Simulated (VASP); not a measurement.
# V3Si4 (C2/m) in VASP: single point with PBE

Aim: the single point of V3Si4 with PBE.

Everything below comes from runs of VASP 6.6.1. Logs are shortened: lines on timing, memory, paths and dates and some standing lists are left out, and cuts for length are marked.

**1. The structure**

The structure is monoclinic, space group C2/m (No. 12). The conventional cell has a = 11.886 Å, b = 3.096 Å, c = 5.535 Å, α = 90.00°, β = 115.66°, γ = 90.00°. V (site symmetry m) has 6 Si at 2.19 to 2.34 Å as nearest neighbours. V (site symmetry 2/m) has 6 Si at 2.27 to 2.33 Å as nearest neighbours. Around Si (site symmetry m) lie 4 V at 2.19 to 2.27 Å. Si (site symmetry m) is surrounded by 5 V at 2.33 to 2.34 Å.

The cell was built by a generator and needn't be a form met in nature.

**2. Single point, PBE**

The input, INCAR:

```
SYSTEM = V3Si4
ALGO = Fast
EDIFF = 1E-7
ENCUT = 520
GGA = PE
ISIF = 2
ISMEAR = 0
LASPH = .TRUE.
LCHARG = .FALSE.
LREAL = .FALSE.
LWAVE = .FALSE.
NBANDS = 36
NELM = 80
PREC = Accurate
SIGMA = 0.0128
```

The input, KPOINTS:

```
k-points
0
G
  7 7 4
  0 0 0
```

The input, POSCAR:

```
V3Si4
1.0
    0.0000000000      3.0962650000      0.0000000000
    5.9429990000     -1.5481330000      0.0000000000
    2.3968130000      0.0000000000     -4.9891100000
V Si
3 4
Direct
    0.7440000000      0.4880000000      0.3030000000
    0.2560000000      0.5120000000      0.6970000000
    0.0000000000      0.0000000000      0.0000000000
    0.1130000000      0.2260000000      0.5470000000
    0.8870000000      0.7740000000      0.4530000000
    0.6400000000      0.2800000000      0.0280000000
    0.3600000000      0.7200000000      0.9720000000
```

Potentials or basis: VASP PAW PBE potentials, release 64 (V_sv, Si).

Command:

```
$ cat potpaw_PBE.64/V_sv/POTCAR potpaw_PBE.64/Si/POTCAR > POTCAR
$ mpirun -np 1 vasp_std > vasp.out
```

OUTCAR:

```text
SYSTEM = V3Si4
   EDIFF = 1E-7
   ENCUT = 520
   GGA = PE
   ISIF = 2
   ISMEAR = 0
   LASPH = .TRUE.
   LREAL = .FALSE.
   NELM = 80
   PREC = Accurate

 ion  position               nearest neighbor table
   1  0.744  0.488  0.303-   5 2.19   4 2.20   4 2.20   7 2.34   7 2.34   6 2.34   2 2.73   2 2.73
                             3 2.77
   2  0.256  0.512  0.697-   4 2.19   5 2.20   5 2.20   6 2.34   6 2.34   7 2.34   1 2.73   1 2.73
                             3 2.77
   3  0.000  0.000  0.000-   4 2.27   5 2.27   6 2.33   7 2.33   7 2.33   6 2.33   1 2.77   2 2.77

   4  0.113  0.226  0.547-   2 2.19   1 2.20   1 2.20   3 2.27   5 2.95
   5  0.887  0.774  0.453-   1 2.19   2 2.20   2 2.20   3 2.27   4 2.95
   6  0.640  0.280  0.028-   3 2.33   3 2.33   2 2.34   2 2.34   1 2.34   7 2.94   7 2.94
   7  0.360  0.720  0.972-   3 2.33   3 2.33   1 2.34   1 2.34   2 2.34   6 2.94   6 2.94

  LATTYP: Found a base centered monoclinic cell.
 ALAT       =    11.8859980000
 B/A-ratio  =     0.2604968468
 C/A-ratio  =     0.4656717471
 COS(beta)  =    -0.4330306224

  Lattice vectors:

 A1 = (  -5.9429990000,  -1.5481320000,   0.0000000000)
 A2 = (  -5.9429990000,   1.5481330000,   0.0000000000)
 A3 = (   2.3968130000,   0.0000000000,  -4.9891100000)

Analysis of symmetry for initial positions (statically):
=====================================================================
 Subroutine PRICEL returns:
 Original cell was already a primitive cell.

 Routine SETGRP: Setting up the symmetry group for a
 base centered monoclinic supercell.

 Subroutine GETGRP returns: Found  4 space group operations
 (whereof  4 operations were pure point group operations)
 out of a pool of  4 trial point group operations.

The static configuration has the point symmetry C_2h.

Analysis of symmetry for dynamics (positions and initial velocities):
=====================================================================
 Subroutine PRICEL returns:
 Original cell was already a primitive cell.

 Routine SETGRP: Setting up the symmetry group for a
 base centered monoclinic supercell.

 Subroutine GETGRP returns: Found  4 space group operations
 (whereof  4 operations were pure point group operations)
 out of a pool of  4 trial point group operations.

The dynamic configuration has the point symmetry C_2h.

 Subroutine INISYM returns: Found  4 space group operations
 (whereof  4 operations are pure point group operations),
 and found     1 'primitive' translations

----------------------------------------------------------------------------------------

[... 111 lines left out ...]
   TEBEG  =    0.0;   TEEND  =   0.0 temperature during run
   PSTRESS=    0.0 pullay stress
   NELECT =      55.0000    total number of electrons
   NUPDOWN=      -1.0000    fix difference up-down
   EMIN   =  10.00;   EMAX   =-10.00  energy-range for DOS
   EFERMI =   0.00;   METHOD = LEGACY
   ISMEAR =     0;   SIGMA  =   0.01  broadening in eV -4-tet -1-fermi 0-gaus
   EFERMI_NEDOS =   21; number of points for ismear=-14 and -15
   IALGO  =     68    algorithm
   IMIX   =      4    mixing-type and parameters
     AMIX     =   0.40;   BMIX     =  1.00
     AMIX_MAG =   1.60;   BMIX_MAG =  1.00
  volume/ion in A,a.u.               =      13.12        88.50
  Fermi-wavevector in a.u.,A,eV,Ry     =   1.380088  2.607988 25.914239  1.904643
  Thomas-Fermi vector in A             =   2.504997
   LORBIT       =      0    0 simple, 1 ext, 2 COOP (PROOUT), +10 PAW based schemes
   GGA     = PE    functional components
   LHFCALC =     F    Hartree Fock is set to
   AEXX    =    0.0000 exact exchange contribution
   IVDW    =     0    specifies the selected vdW correction
   LEPSILON=     F    determine dielectric tensor
   LRPA    =     F    only Hartree local field effects (RPA)
 non-spin polarized calculation
 RMM-DIIS sequential band-by-band and
 Gauss-broadening in eV      SIGMA  =   0.01
  energy-cutoff  :      520.00
  volume of cell :       91.81
 maximum number of plane-waves:      2485
   NGX = 11   NGY = 23   NGZ = 21

 number of electron      54.9999999 magnetization

 Free energy of the ion-electron system (eV)
  ---------------------------------------------------
  ext. energy  EPLUGINS =         0.00000000
  ---------------------------------------------------
  free energy    TOTEN  =       -43.64647259 eV

  energy without entropy =      -43.64604273  energy(sigma->0) =      -43.64625766

 E-fermi :  10.0660     XC(G=0): -12.0269

 val. band max:       10.0602893215   @ k =  -0.2857   0.1429   0.2500
 cond. band min:      10.0702401973   @ k =  -0.4286   0.2857   0.2500
 fundamental gap:      0.0099508759
 Fermi energy:        10.0659564192

 k-point     1 :       0.0000    0.0000    0.0000
  band No.  band energies     occupation
      1     -53.4547      2.00000
      2     -53.2096      2.00000
      3     -53.1546      2.00000
      4     -27.5211      2.00000
      5     -27.3890      2.00000
      6     -27.3702      2.00000
[... 925 lines left out ...]
     35      14.2649      0.00000
     36      15.2460      0.00000

 [... further k-points ...]

------------------------ aborting loop because EDIFF is reached ----------------------------------------

  FORCE on cell =-STRESS in cart. coord.  units (eV):
  Direction    XX          YY          ZZ          XY          YZ          ZX
  --------------------------------------------------------------------------------------
  -------------------------------------------------------------------------------------
  Total       30.8903323     20.7311751     23.2676001     -0.0000027     -0.0000011      2.3988697
  in kB      539.0962392    361.7992335    406.0647712     -0.0000470     -0.0000199     41.8649314
  external PRESSURE =     435.6534146 kB  Pullay stress =       0.0000000 kB

 VOLUME and BASIS-vectors are now :
 -----------------------------------------------------------------------------
  energy-cutoff  :      520.00
  volume of cell :       91.81
      direct lattice vectors                 reciprocal lattice vectors
     0.000000000  3.096265000  0.000000000     0.084132634  0.322969772  0.040418069
     5.942999000 -1.548133000  0.000000000     0.168265214  0.000000000  0.080836112
     2.396813000  0.000000000 -4.989110000     0.000000000  0.000000000 -0.200436551

 POSITION                                       TOTAL-FORCE (eV/Angst)
 -----------------------------------------------------------------------------------
      3.62642      1.54813     -1.51170         0.651920     -0.000000      3.140049
      4.71339     -0.00000     -3.47741        -0.651920      0.000000     -3.140049
      0.00000      0.00000      0.00000         0.000000      0.000000      0.000000
      2.65417     -0.00000     -2.72904        -5.007021      0.000000     -0.028217
      5.68564      1.54813     -2.26007         5.007021     -0.000000      0.028217
      1.73115      1.54813     -0.13970        -0.635384      0.000000     -1.794844
      6.60866     -0.00000     -4.84941         0.635384     -0.000000      1.794844
 -----------------------------------------------------------------------------------
    total drift:                               -0.000000      0.000000      0.000000

  FREE ENERGIE OF THE ION-ELECTRON SYSTEM (eV)
  ---------------------------------------------------
  free  energy   TOTEN  =       -43.6464725870 eV

  energy  without entropy=      -43.6460427332  energy(sigma->0) =      -43.64625766
```

stdout:

```text
POSCAR found type information on POSCAR V Si
 POSCAR found :  2 types and       7 ions
 scaLAPACK will be used
 LDA part: xc-table for (Slater+PW92), standard interpolation
 POSCAR, INCAR and KPOINTS ok, starting setup
 FFT: planning ... GRIDC
 FFT: planning ... GRID_SOFT
 FFT: planning ... GRID
 WAVECAR not read
 entering main loop
```

Wall time 5.5 min (1 thread of AMD EPYC 7R13 (Zen 3), shared host); peak memory 0.27 GiB.

Results:

* Free energy: -43.6465 eV
* Pressure: 43.6 GPa
* Largest force: 5.007 eV/Å
* Band gap on the k mesh: none (metal or under the smearing width)

Forces on the atoms (eV/Å):
```
V    0.652  0.000  3.140
V   -0.652  0.000 -3.140
V    0.000  0.000  0.000
Si  -5.007  0.000 -0.028
Si   5.007  0.000  0.028
Si  -0.635  0.000 -1.795
Si   0.635  0.000  1.795
```

Stress tensor (GPa, compression positive):
```
53.91  0.00  4.19
 0.00 36.18  0.00
 4.19  0.00 40.61
```

Levels at points of the mesh, in eV from the Fermi level:
| k point | band 25 | band 26 | band 27 | band 28 | band 29 | band 30 |
| --- | --- | --- | --- | --- | --- | --- |
| (0.00, 0.00, 0.00) | -0.34 | -0.21 | -0.20 | 0.26 | 0.56 | 0.90 |
| (0.00, 0.00, 0.50) | -0.77 | -0.34 | 0.14 | 0.28 | 0.49 | 1.02 |

Caveat: the pressure on the cell as given is tens of GPa; forces of over 1 eV/Å show positions far from the minimum, so gaps and moduli don't describe the material at rest.
